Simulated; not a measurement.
The calculation used DFT PBE, scalar-relativistic, plane waves, PAW. All cells share a 420 eV cutoff and Γ-centred k meshes spaced at most about 0.3 Å⁻¹ (about 0.25 or finer for metals, 2π included). No spin polarisation.

Each guess is relaxed in cell and atoms at zero pressure, on a coarse mesh first where it starts far from rest and then on a converged one. The steps can't lower the symmetry of the start, but it can rise. Energies are static (0 K, no zero-point motion).

Two unrelaxed guesses for Be2CdO3:

A.

```
Be Cd O
1.0
     4.60278    0.00000    0.00000
    -2.30139    3.98612    0.00000
     0.00000    0.00000    3.77618
Be Cd O
2 1 3
Direct
  0.66667 0.33333 0.29300
  0.33333 0.66667 0.70700
  0.00000 0.00000 0.50000
  0.50000 0.00000 0.00000
  0.00000 0.50000 0.00000
  0.50000 0.50000 0.00000
```

B.

```
Be Cd O
1.0
     3.74456    0.00000    0.00000
     0.00000    3.74456    0.00000
     0.00000    0.00000    5.33254
Be Cd O
2 1 3
Cartesian
  0.0000 1.8723 1.4286
  1.8723 0.0000 3.9039
  0.0000 0.0000 2.6663
  1.8723 1.8723 0.0000
  0.0000 0.0000 0.0000
  1.8723 1.8723 2.6663
```

Task: Which guess leads to the lower structure, and by how much?

Result: B ends lower, by 45 meV/atom. A: P-3m1 at 11.5 Å³/atom → P6/mmm at 12.1 Å³/atom; B: P-4m2 at 12.5 Å³/atom → P4/mmm at 13.8 Å³/atom. Counting O atoms around Be and Cd (those within 1.25 times the shortest such distance or 1.15 times the sum of covalent radii; the shortest distance is added where it is long for a bond), the end of A has Be 3, Cd 12 from 3.0 Å and the end of B has Be 4, Cd 4. End of A. Conventional cell: a = 5.176 Å, c = 3.120 Å. Be is surrounded by 3 O at 1.49 Å, 5 Be at 2.99–3.12 Å and 6 Cd at 3.37 Å; around Cd lie 12 O at 3.02 Å, 2 Cd at 3.12 Å and 12 Be at 3.37 Å; around O lie 2 Be at 1.49 Å, 4 O at 2.59 Å and 4 Cd at 3.02 Å. End of B. Conventional cell: a = 3.296 Å, c = 7.595 Å. Be has 4 O at 1.65 Å; around Cd lie 4 O at 2.33 Å; O on its first site has 4 Be at 1.65 Å; 2 more sites not described.

Ends held by symmetry can be saddle points. Neither end is the lowest form computed: that has space group Cmmm (No. 65) and lies 89 meV/atom below the better end. Weakly bound directions are ill-defined at this level, which has no dispersion term (P4/mmm, P6/mmm), and this can change margins and order among such cells. Some types were kept out of the candidates beforehand, so the set may lack a known form.
